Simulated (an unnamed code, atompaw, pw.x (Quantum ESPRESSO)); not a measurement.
# pw.x on diamond Ir: one setting changed

Potential: PAW, atompaw 4.2.0.5, PBE; core [Kr] 4d10 4f14 5s2, reference 5p6 5d7 6s2 6p0; waves: 6s (bound): rc 2.85 bohr; 6s channel at 2.05 Ry: rc 2.60 bohr; 5p (bound): rc 1.30 bohr; 6p (bound, empty): rc 2.85 bohr; 5d (bound): rc 2.10 bohr; 5d channel at 2.05 Ry: rc 2.10 bohr; 5f channel at 0.05 Ry: rc 2.85 bohr; local part: bessel scheme, radius 2.35 bohr; core correction: smooth core density matched at 2.40 bohr; augmentation: sinc compensation charge, radius 2.70 bohr; PAW radius 2.85 bohr; waves and projectors: custom polynom vanderbiltortho.

The reference run (k-mesh 8³, cutoffs 75/750 Ry, Fermi–Dirac 0.01 Ry, mixing_beta 0.4, conv_thr 1e-9, no spin) gives 1.70 GPa at 21.558 Å³/atom, where all-electron LAPW gives 0.45 GPa. This run, with its own iteration cap, changes smearing to fermi, a wrong or extreme entry chosen on purpose.

```
&control
  calculation='scf', prefix='x', pseudo_dir='./', outdir='./tmp', tstress=.true., disk_io='none'
/
&system
  ibrav=0, nat=2, ntyp=1, ecutwfc=75, ecutrho=750, nbnd=24,
  occupations='smearing', smearing='fermi', degauss=0.01
/
&electrons
  conv_thr=1e-09, mixing_beta=0.4, electron_maxstep=70
/
ATOMIC_SPECIES
Ir 1.0 Ir.UPF
CELL_PARAMETERS angstrom
  0.00000000 2.78314707 2.78314707
  2.78314707 0.00000000 2.78314707
  2.78314707 2.78314707 0.00000000
ATOMIC_POSITIONS crystal
Ir 0.0000 0.0000 0.0000
Ir 0.2500 0.2500 0.2500
K_POINTS automatic
8 8 8 0 0 0
```

```bash
pw.x < Ir.scf.in > Ir.scf.out
```

Problem. How does the run end?

Solution. It stops with "set_occupations: smearing fermi unknown".

```
Error in routine  set_occupations (1):
      smearing fermi unknown
```

The run took about 0.5 s on one core of a shared host (Intel(R) Xeon(R) Platinum 8488C, 96 threads, 744 GiB, load 64).

Quantum ESPRESSO was version 7.5.
